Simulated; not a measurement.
# Structure optimisation: titanium, dhcp

These are results of DFT, BLYP, plane waves (420 eV) with PAW, scalar-relativistic, not measurements. The PAW files were generated under PBE, with cores re-solved for the functional.

k-point mesh 12×12×4, Fermi-Dirac smearing 0.1 eV, no spin polarisation. Cell and atoms relax.

Starting structure:

```
CELL_PARAMETERS angstrom
2.92294 0.00000 0.00000
-1.46147 2.53134 0.00000
0.00000 0.00000 9.54632
ATOMIC_POSITIONS crystal
Ti 0.00000 0.00000 0.00000
Ti 0.00000 0.00000 0.50000
Ti 0.33333 0.66667 0.25000
Ti 0.66667 0.33333 0.75000
```

**Question.** The pressure at the start is 1.4 GPa. By how much does the volume change?

**Answer.** From 17.66 to 17.90 Å³ per atom, 1.4 %. The final cell has a = 2.956 Å, c = 9.459 Å (c/a = 3.200).

**Question.** How much energy does the relaxation gain?

**Answer.** 2.5 meV per atom.

The BLYP relaxation behind this (4 atoms in its input) took 28 s of wall time on 2 threads of AMD EPYC 7R43 (Zen 3). The host was shared, so the time is rough. The program was a development build.
